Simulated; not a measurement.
# Where the muon stops in HfSiO4

Aim: the sites at which an implanted muon comes to rest in HfSiO4, and what a muon-spin experiment would see there. The muon is a hydrogen atom in the runs.

Method: DFT, PBE, plane-wave PAW, PAW set soft_2, spin-polarised where the cell is neutral, scalar-relativistic.

**1. The starting structure**

The cell holds 25 atoms: 4 Hf, 4 Si, 16 O and 1 H. Its edges and angles: a = 5.522 Å, b = 5.522 Å, c = 9.295 Å, α = 90.0°, β = 90.0°, γ = 65.4°. It derives from HfSiO4 (Hafnon). Nearest the centre at fractional (0.005, 0.498, 0.512): H25 at 0.00 Å, O19 at 1.80 Å, O13 at 1.82 Å, O22 at 1.91 Å, O16 at 1.94 Å, Si8 at 2.21 Å, Hf3 at 2.44 Å, O11 at 2.60 Å. The cell carries charge +1.

**2. Start at (0.005, 0.498, 0.512), cell charge +1**

The muon is put into a void, 1.80 Å from the nearest atom. The cell has one electron fewer, as for a bare positive muon.

File input.yaml:

```yaml
crystal:
  lattice:
    - [3.28625, -3.28625, -2.9816]
    - [3.28625, -3.28625, 2.9816]
    - [-6.5725, -6.5725, 0.0]
  atoms:
    - { symbol: Hf, position: [0.5, 0.5, 0.5] }
    - { symbol: Hf, position: [0.0, 0.0, 0.0] }
    - { symbol: Hf, position: [0.0, 0.5, 0.25] }
    - { symbol: Hf, position: [0.5, 0.0, 0.75] }
    - { symbol: Si, position: [0.0, 0.0, 0.5] }
    - { symbol: Si, position: [0.5, 0.5, 0.0] }
    - { symbol: Si, position: [0.5, 0.0, 0.25] }
    - { symbol: Si, position: [0.0, 0.5, 0.75] }
    - { symbol: O, position: [0.22755, 0.58795, 0.09225] }
    - { symbol: O, position: [0.72755, 0.08795, 0.59225] }
    - { symbol: O, position: [0.41205, 0.27245, 0.34225] }
    - { symbol: O, position: [0.91205, 0.77245, 0.84225] }
    - { symbol: O, position: [0.91205, 0.27245, 0.40775] }
    - { symbol: O, position: [0.41205, 0.77245, 0.90775] }
    - { symbol: O, position: [0.22755, 0.08795, 0.15775] }
    - { symbol: O, position: [0.72755, 0.58795, 0.65775] }
    - { symbol: O, position: [0.58795, 0.72755, 0.34225] }
    - { symbol: O, position: [0.08795, 0.22755, 0.84225] }
    - { symbol: O, position: [0.08795, 0.72755, 0.40775] }
    - { symbol: O, position: [0.58795, 0.22755, 0.90775] }
    - { symbol: O, position: [0.77245, 0.91205, 0.15775] }
    - { symbol: O, position: [0.27245, 0.41205, 0.65775] }
    - { symbol: O, position: [0.77245, 0.41205, 0.09225] }
    - { symbol: O, position: [0.27245, 0.91205, 0.59225] }
    - { symbol: H, position: [0.00488, 0.49817, 0.51243] }
total_charge: 1
kpoints:
  mp_grid: { grid: [2, 2, 1] }
scf:
  lower_state_search: "off"
  occupations: { method: fermi_dirac, width: 0.02 }
hamiltonian:
  xc: pbe
output:
  efg:
    contact_densities: true
    quadrupole_moments_barn: { Hf: 3.365, O: -0.02558 }
  forces: true
# [... lines on directions and stored grids left out ...]
relax:
  f_tol: 0.03
  max_steps: 35
```

Command:

```
> dft run input.yaml --threads 2 --pin off --max-ram 5120MiB --backend cpu --events-out ev --progress --plain --runs-dir out
```

Numbers of over 12 decimals in the logs are rounded to 6 here.

What it wrote:

```text
Hf: output.efg is read without spin–orbit coupling, which moves field gradients at and beside such atoms by some per cent and up to a factor of two; PAW files take it under magnetization.noncollinear and magnetization.spin_orbit
Engine: dft, aarch64-unknown-linux-gnu
Pseudopotentials: kind: paw
Pseudopotential: Hf, paw, valence charge 26, recommended cutoff 420 eV (normal), Hf.paw
Pseudopotential: Si, paw, valence charge 4, recommended cutoff 420 eV (normal), Si.paw
Pseudopotential: O, paw, valence charge 6, recommended cutoff 420 eV (normal), O.paw
Pseudopotential: H, paw, valence charge 1, recommended cutoff 420 eV (normal), H.paw
Functional definition: PBE
  parameter kappa = 0.804
  parameter beta = 0.066725
  exchange = pbe_x(kappa = kappa, mu = beta*pi^2/3)
  correlation = pbe_c(beta = beta)
Crystal: 25 atoms, lattice volume = 257.597 Å³
Basis set: ecut = 420 eV, 5021 PW (Γ), exchange–correlation on 80×80×128 points (8 copies of the dense FFT grid, shifted against one another)
Bands: 133, of which v1, the nominal top of the filled ones, is band 108 counted from 1 (107 counted from 0)
Symmetry: 1 space group operations
Space group: P1 (ITA 1), of the structure as read, at distance tolerance 6.4e-5 Å
k-points: 4
Non-local potential: Hf, projectors of the file, l = 0: 3, l = 1: 2, l = 2: 2, l = 3: 3
Non-local potential: Si, projectors of the file, l = 0: 2, l = 1: 2, l = 2: 2
Non-local potential: O, projectors of the file, l = 0: 2, l = 1: 2, l = 2: 1
Non-local potential: H, projectors of the file, l = 0: 2, l = 1: 1
PAW form: soft (Blöchl's): semilocal exchange-correlation on the pseudo side does not see the compensation charge
PAW one-centre angular grid: Hf, 590 points (default); XC on 64 Gauss nodes
PAW one-centre angular grid: Si, 110 points (default); XC on 64 Gauss nodes
PAW one-centre angular grid: O, 110 points (default); XC on 64 Gauss nodes
PAW one-centre angular grid: H, 110 points (default); XC on 64 Gauss nodes
Initial density: superposition of atomic densities (neutral atoms scaled as one to the charged cell's electrons: chi_scale 0, normalization atom), corrected by the library's trained network
Initial wavefunctions: pseudopotential atomic-orbital guess
Functional: x = pbe(κ = 0.804, μ = 0.219515), c = pbe(β = 0.066725)
SCF iter   1: F=—  HF=-74569.408246 eV  |F-HF|=—  |Δ(HF+E_count)|=         —  Δρ=2.24e-2  dr2=2.16e0  ethr=1.77e-3  ⟨swp⟩=6.0  Hψ=1924  notcnv=0  defer=50
preconditioner: auto → Resta (q_TF=auto, 2.649 Å⁻¹)  ε∞=4.5  [insulator: Δε(μ)=3.328 eV  Ē_g=17.780 eV  σ=0.020 eV  W_gap=1.00  n_scr=82 (ndim 8)  ℏωp=33.4 eV  f_vac=0.037  D(μ)=0.00/eV (n_scr^D=0)  ε∞_Penn≈4.5]
[...]
Fermi energy:    12.889523 eV
[...]
--- Forces (eV/Å), atoms counted from 1 ---
  atom   1  Hf    -0.00721975    -0.00455039     0.00769381
  atom   2  Hf    -0.00124562     0.00406237    -0.00279632
  atom   3  Hf    -0.00038617    -0.01192866     0.01181315
  atom   4  Hf    -0.00476250    -0.00191070    -0.00084587
  atom   5  Si    -0.02203888    -0.00764332    -0.00381031
  atom   6  Si     0.00469996     0.00392253     0.00895179
  atom   7  Si     0.00254844     0.00358642    -0.01081551
  atom   8  Si     0.01125948     0.00304209     0.00140987
[...]
atom  22  O      0.00457778     0.00139199     0.00379590
  atom  23  O      0.00033982    -0.00740294    -0.00236142
  atom  24  O      0.00349459    -0.00128081    -0.00488297
  atom  25  H      0.00054540     0.00047757    -0.00347432
  max |Σ_I F_I| component: 1.25e-4 eV/Å
--- PAW observables at the nuclei: V_zz in 10²¹ V/m², potentials from the cell's mean, atoms counted from 1 ---
[...]
atom  24  O  V_zz =    -4.866396   η = 0.9547   by run symmetry: allowed   C_q = +3.0100 MHz
            electrostatic potential = -626.466710 V   contact ρ = 2155.250407 e/Å³
  atom  25  H  V_zz =    +2.332081   η = 0.1386   by run symmetry: allowed
            electrostatic potential = -42.728124 V   contact ρ = 2.617911 e/Å³
--- Band table (eV) ---
  k-point 0: bands = [... 104 lower, 9.6414, 9.6603, 9.7719, 10.1223, 15.6839, 15.7111, 16.0748, 16.1266, ... 21 higher]
  k-point 1: bands = [... 104 lower, 9.6804, 9.8149, 9.8405, 9.9376, 15.7997, 15.9355, 16.0446, 16.2422, ... 21 higher]
  k-point 2: bands = [... 104 lower, 9.7046, 9.7576, 9.8074, 10.0071, 15.7214, 15.8216, 16.1125, 16.1940, ... 21 higher]
  k-point 3: bands = [... 104 lower, 9.3830, 9.4098, 9.5184, 9.6643, 15.6661, 15.7432, 16.3375, 16.3686, ... 21 higher]
--- Relaxed structure (12 steps of the walk, 11 accepted, 0 SCFs on fresh bases) ---
  F+E_penalty+E_count = -74571.00582191 eV   max|allowed force component| = 2.204e-2 eV/Å
  atoms:
    - { symbol: Hf, position: [0.509605, 0.485999, 0.501345] }
    - { symbol: Hf, position: [0.00211819, -0.00842405, -0.000415222] }
    - { symbol: Hf, position: [-0.0027192, 0.488673, 0.237850] }
    - { symbol: Hf, position: [0.506140, -0.00630972, 0.753000] }
    - { symbol: Si, position: [0.00624276, 0.00981566, 0.508013] }
    - { symbol: Si, position: [0.500168, 0.492287, -0.00209973] }
    - { symbol: Si, position: [0.500398, -0.0042448, 0.251123] }
    - { symbol: Si, position: [0.010400, 0.491610, 0.752884] }
    - { symbol: O, position: [0.232583, 0.588474, 0.096364] }
    - { symbol: O, position: [0.740580, 0.101564, 0.605064] }
    - { symbol: O, position: [0.405973, 0.269951, 0.346341] }
    - { symbol: O, position: [0.907203, 0.759771, 0.849281] }
    - { symbol: O, position: [0.916287, 0.259788, 0.400239] }
    - { symbol: O, position: [0.411252, 0.757199, 0.898672] }
    - { symbol: O, position: [0.234482, 0.088020, 0.150743] }
    - { symbol: O, position: [0.760907, 0.593709, 0.637779] }
[...]
- { symbol: O, position: [0.783188, 0.905903, 0.165831] }
    - { symbol: O, position: [0.288390, 0.408972, 0.664500] }
    - { symbol: O, position: [0.778129, 0.405674, 0.086494] }
    - { symbol: O, position: [0.292436, 0.902688, 0.584746] }
    - { symbol: H, position: [-0.064128, 0.652567, 0.503959] }
[key lines of the parts left out:]
SCF converged after 6 iterations
Free energy (F): -74571.005822 eV
```

The job ended after 64 s (2 threads of Arm Neoverse V2, shared host; peak memory 0.77 GiB).

Step by step:

```tsv
step	energy less that of the first step (eV)	largest force component (eV/Å)
1	0.0000	2.3368
2	-0.6483	0.8129
3	-0.9127	0.6696
4	-1.2197	1.1249
5	-1.6030	1.2825
6	-2.0620	0.7960
7	-2.2910	0.4170
8	-2.3983	0.1932
9	-2.4152	0.1306
10	-2.4148	0.3105
11	-2.4184	0.0576
12	-2.4193	0.0220
```

Relaxation step 10 was tried and not accepted.

The atoms that moved most (Å):

```tsv
atom	dx	dy	dz	length
H25	0.336	-0.225	0.666	0.779
O19	-0.369	0.026	0.100	0.383
O16	0.260	0.003	-0.082	0.273
O10	0.003	-0.172	0.002	0.172
O17	-0.056	0.125	0.013	0.137
Hf3	0.034	0.126	-0.026	0.133
O24	0.084	0.014	-0.088	0.122
O14	0.007	0.112	-0.043	0.121
```

The relaxed structure:

```cif
data_structure
_symmetry_space_group_name_H-M 'P 1'
_symmetry_Int_Tables_number 1
_cell_length_a 5.5217
_cell_length_b 5.5217
_cell_length_c 9.2949
_cell_angle_alpha 90.000
_cell_angle_beta 90.000
_cell_angle_gamma 65.365
_cell_volume 257.60
loop_
_atom_site_label
_atom_site_type_symbol
_atom_site_fract_x
_atom_site_fract_y
_atom_site_fract_z
_atom_site_occupancy
Hf1 Hf 0.50961 0.48600 0.50135 1
Hf2 Hf 0.00212 0.99158 0.99958 1
Hf3 Hf 0.99728 0.48867 0.23785 1
Hf4 Hf 0.50614 0.99369 0.75300 1
Si5 Si 0.00624 0.00982 0.50801 1
Si6 Si 0.50017 0.49229 0.99790 1
Si7 Si 0.50040 0.99576 0.25112 1
Si8 Si 0.01040 0.49161 0.75288 1
O9 O 0.23258 0.58847 0.09636 1
O10 O 0.74058 0.10156 0.60506 1
O11 O 0.40597 0.26995 0.34634 1
O12 O 0.90720 0.75977 0.84928 1
O13 O 0.91629 0.25979 0.40024 1
O14 O 0.41125 0.75720 0.89867 1
O15 O 0.23448 0.08802 0.15074 1
O16 O 0.76091 0.59371 0.63778 1
O17 O 0.57197 0.71599 0.33706 1
O18 O 0.08621 0.21257 0.83646 1
O19 O 0.04121 0.71422 0.43390 1
O20 O 0.58585 0.21170 0.91330 1
O21 O 0.78319 0.90590 0.16583 1
O22 O 0.28839 0.40897 0.66450 1
O23 O 0.77813 0.40567 0.08649 1
O24 O 0.29244 0.90269 0.58475 1
H25 H 0.93587 0.65257 0.50396 1
```

Nearest to the muon at the end: O 1.02 Å, O 1.69 Å, Si 2.16 Å, O 2.38 Å, O 2.42 Å, O 2.44 Å. The second moment of the nuclear dipoles gives a zero-field width Δ of 0.023 μs⁻¹, carried by rare isotopes, so the decay isn't the Gaussian Kubo-Toyabe form.

**3. Start at (0.005, 0.498, 0.512), neutral cell**

The muon is put into a void, 1.80 Å from the nearest atom. The cell keeps the electron, as for muonium.

Changes to input.yaml since step 2:

```diff
@@ -30,4 +30,5 @@
     - { symbol: O, position: [0.27245, 0.91205, 0.59225] }
-    - { symbol: H, position: [0.00488, 0.49817, 0.51243] }
-total_charge: 1
+    - { symbol: H, position: [0.00488, 0.49817, 0.51243], spin: 0.8 }
+magnetization:
+  spin_polarized: true
 kpoints:
```

What it wrote:

```text
[...]
Crystal: 25 atoms, lattice volume = 257.597 Å³
Basis set: ecut = 420 eV, 5021 PW (Γ), exchange–correlation on 80×80×128 points (8 copies of the dense FFT grid, shifted against one another)
Bands: 134, of which v1, the nominal top of the filled ones, is band 109 counted from 1 (108 counted from 0)
Symmetry: 1 space group operations
[...]
k-points: 4
[...]
Starting moments: Σ|m| = 0.8 μB on 1 of 25 sites
[...]
SCF iter   1: F=—  HF=-74571.887433 eV  |F-HF|=—  |Δ(HF+E_count)|=         —  Δρ=5.70e-2 (↑5.70e-2 ↓5.48e-2)  dr2=5.87e1  dr2_m=1.48e-1  M=0.199 μB ∫|m|=0.379 μB  β_m=0.30  ethr=3.10e-3  ⟨swp⟩=6.0  Hψ=3780  notcnv=0  defer=52
[...]
spin=Collinear: Kerker preconditioning applied to the charge; magnetization (m = ρ↑ − ρ↓) channel mixes plain (no charge-response kernel on spin).
[...]
- { symbol: Si, position: [0.00010886, 7.758168590433893e-6, 0.499411] }
    - { symbol: Si, position: [0.500160, 0.499979, 0.00216196] }
    - { symbol: Si, position: [0.500239, -8.630315701596558e-5, 0.252097] }
    - { symbol: Si, position: [0.000125936, 0.500027, 0.753958] }
    - { symbol: O, position: [0.226710, 0.587160, 0.094381] }
    - { symbol: O, position: [0.730125, 0.078660, 0.593833] }
    - { symbol: O, position: [0.401654, 0.271382, 0.347670] }
    - { symbol: O, position: [0.909265, 0.773701, 0.845697] }
    - { symbol: O, position: [0.884050, 0.258187, 0.394378] }
    - { symbol: O, position: [0.410758, 0.772904, 0.908803] }
    - { symbol: O, position: [0.228729, 0.086228, 0.158565] }
    - { symbol: O, position: [0.725001, 0.582048, 0.662059] }
[...]
- { symbol: O, position: [0.771792, 0.913564, 0.158612] }
    - { symbol: O, position: [0.275483, 0.418298, 0.662315] }
    - { symbol: O, position: [0.773711, 0.412814, 0.094296] }
    - { symbol: O, position: [0.270241, 0.921744, 0.593647] }
    - { symbol: H, position: [0.00112299, 0.498597, 0.483479] }
[key lines of the parts left out:]
SCF converged after 4 iterations
Magnetization: 1.0000 μB (109.0000 up, 108.0000 down)
Free energy (F): -74555.680626 eV
Fermi energy:    13.301979 eV
```

It took 90 s on 2 threads; peak memory 0.85 GiB; 2.9 min of CPU time.

Relaxation path:

```tsv
step	energy less that of the first step (eV)	largest force component (eV/Å)
1	0.0000	1.3188
2	-0.2632	0.5671
3	-0.3579	0.2449
4	-0.3882	0.2069
5	-0.4016	0.1506
6	-0.4109	0.1596
7	-0.4122	0.1268
8	-0.4145	0.0079
9	-0.4145	0.0079
```

The atoms that moved most (Å):

```tsv
atom	dx	dy	dz	length
H25	0.179	0.201	0.012	0.270
O13	-0.051	0.227	0.041	0.236
O19	0.224	-0.052	-0.042	0.233
O17	0.003	-0.075	-0.030	0.080
O11	-0.073	0.002	0.028	0.078
O22	0.000	-0.061	0.010	0.061
O16	-0.056	-0.001	-0.010	0.057
O24	0.015	-0.034	0.035	0.051
```

Final coordinates:

```xyz
25
Lattice="3.2862 -3.2862 -2.9816 3.2862 -3.2862 2.9816 -6.5725 -6.5725 0.0000" Properties=species:S:1:pos:R:3 pbc="T T T"
Hf   -0.0002   -6.5734   -0.0004
Hf   -0.0194   -0.0202   -0.0006
Hf   -0.0249   -3.3119    1.4898
Hf   -3.3073   -6.5945   -1.4911
Si   -3.2820   -3.2828   -0.0003
Si    3.2725   -3.3009   -0.0005
Si   -0.0133   -3.3005   -1.4918
Si   -3.3118   -6.5990    1.4905
O     2.0543   -3.2949    1.0747
O    -1.2451   -6.5608   -1.9424
O    -0.0733   -4.4968   -0.3884
O    -0.0277  -11.0890   -0.4042
O     1.1616   -6.3457   -1.8661
O    -2.0833   -9.8629    1.0798
O    -0.0071   -2.0772   -0.4249
O    -0.0561   -8.6467   -0.4262
O     2.0763   -6.6472    0.3867
O    -4.5155   -6.5992    0.4036
O     0.2235   -5.4116    1.8650
O    -3.2910   -8.6567   -1.0807
O     4.4960   -6.5810    0.4227
O    -2.0731   -6.6330    0.4258
O     3.2795   -4.5190   -1.0761
O     0.0154   -7.8189    1.9425
H    -1.5355   -4.8199    1.4833
```

Nearest to the muon at the end: O 1.89 Å, O 1.89 Å, Hf 2.13 Å, O 2.17 Å, O 2.17 Å, O 2.40 Å. The cell keeps 1.00 μB; muon coupling A_iso 3884 MHz.

**4. Start at (0.295, 0.672, 0.009), cell charge +1**

The muon is put 1.05 Å from its nearest atom, a rough guess at a bonding site. The cell has one electron fewer, as for a bare positive muon.

Changes to input.yaml since step 3:

```diff
@@ -30,5 +30,4 @@
     - { symbol: O, position: [0.27245, 0.91205, 0.59225] }
-    - { symbol: H, position: [0.00488, 0.49817, 0.51243], spin: 0.8 }
-magnetization:
-  spin_polarized: true
+    - { symbol: H, position: [0.29524, 0.67241, 0.00857] }
+total_charge: 1
 kpoints:
@@ -45,3 +44,2 @@
   forces: true
-# [... lines on directions and stored grids left out ...]
 relax:
```

What it wrote:

```text
[...]
Crystal: 25 atoms, lattice volume = 257.597 Å³
Basis set: ecut = 420 eV, 5021 PW (Γ), exchange–correlation on 80×80×128 points (8 copies of the dense FFT grid, shifted against one another)
Bands: 133, of which v1, the nominal top of the filled ones, is band 108 counted from 1 (107 counted from 0)
Symmetry: 1 space group operations
[...]
k-points: 4
[...]
SCF iter   1: F=—  HF=-74564.731552 eV  |F-HF|=—  |Δ(HF+E_count)|=         —  Δρ=2.05e-2  dr2=1.48e0  ethr=1.77e-3  ⟨swp⟩=6.0  Hψ=1934  notcnv=0  defer=43
[...]
SCF iter   7: F=-74564.163597 eV  HF=-74564.163598 eV  |F-HF|=9.59e-7  |Δ(HF+E_count)|=   5.65e-5  Δρ=7.65e-5  dr2=1.63e-5  ethr=1.04e-8  ⟨swp⟩=4.2  Hψ=1839  notcnv=0
SCF 1 converged in 7 iterations: F = -74564.163597 eV  dr2 = 1.63e-5
[...]
- { symbol: Hf, position: [0.505650, 0.012830, 0.747772] }
    - { symbol: Si, position: [0.00430633, 0.00679377, 0.502937] }
    - { symbol: Si, position: [0.521781, 0.513032, -0.00739054] }
    - { symbol: Si, position: [0.507606, 0.00702005, 0.249785] }
    - { symbol: Si, position: [0.00353658, 0.517194, 0.748023] }
    - { symbol: O, position: [0.225981, 0.547796, 0.066741] }
    - { symbol: O, position: [0.723725, 0.092584, 0.587550] }
    - { symbol: O, position: [0.417812, 0.289791, 0.335044] }
    - { symbol: O, position: [0.920900, 0.795076, 0.836392] }
    - { symbol: O, position: [0.917667, 0.284752, 0.414302] }
    - { symbol: O, position: [0.414408, 0.799470, 0.916085] }
    - { symbol: O, position: [0.227825, 0.078539, 0.163861] }
    - { symbol: O, position: [0.724581, 0.592810, 0.664409] }
[...]
- { symbol: O, position: [0.781769, 0.912819, 0.154592] }
    - { symbol: O, position: [0.271798, 0.413898, 0.651720] }
    - { symbol: O, position: [0.771660, 0.423158, 0.100555] }
    - { symbol: O, position: [0.269221, 0.917951, 0.602106] }
    - { symbol: H, position: [0.163885, 0.442728, -0.00321694] }
[key lines of the parts left out:]
SCF converged after 6 iterations
Free energy (F): -74571.005790 eV
Fermi energy:    12.889497 eV
```

Wall time 68 s (2 threads); peak memory 0.76 GiB.

The steps of the relaxation:

```tsv
step	energy less that of the first step (eV)	largest force component (eV/Å)
1	0.0000	20.3238
2	-2.6211	8.5876
3	-3.6210	2.4149
4	-3.8339	1.5898
5	-4.1623	2.1171
6	-4.5391	2.6294
7	-5.1043	2.5569
8	-5.6452	2.1967
9	-6.2015	1.3296
10	-6.5384	0.6184
11	-6.6656	0.3592
12	-6.7326	0.3150
13	-6.8046	0.5119
14	-6.8021	1.5014
15	-6.8368	0.1584
16	-6.8421	0.0305
17	-6.8422	0.0293
```

Relaxation step 14 was tried and not accepted.

The atoms that moved most (Å):

```tsv
atom	dx	dy	dz	length
H25	-1.109	1.264	-0.293	1.707
O18	0.052	-0.326	0.068	0.337
O9	0.031	0.305	-0.115	0.327
O20	0.227	-0.069	-0.017	0.238
Si6	0.163	-0.066	-0.026	0.178
O14	0.042	-0.151	0.074	0.173
O12	0.142	-0.065	0.041	0.161
O17	0.032	-0.136	0.004	0.140
```

Nearest to the muon at the end: O 1.02 Å, O 1.69 Å, Si 2.17 Å, O 2.37 Å, O 2.41 Å, O 2.44 Å. The second moment of the nuclear dipoles gives a zero-field width Δ of 0.023 μs⁻¹, carried by rare isotopes, so the decay isn't the Gaussian Kubo-Toyabe form.

(Continued in part 2 of 2.)

[Logs are printed without paths, hosts, clocks, repeated set-up lines and the standing remarks that a program may print on its own settings, such as how far it seeks lower states.]

[Hosts, paths, dates, database ids (printed as entryN), source tags and the programs' standing remarks are cut or masked in the printed files.]
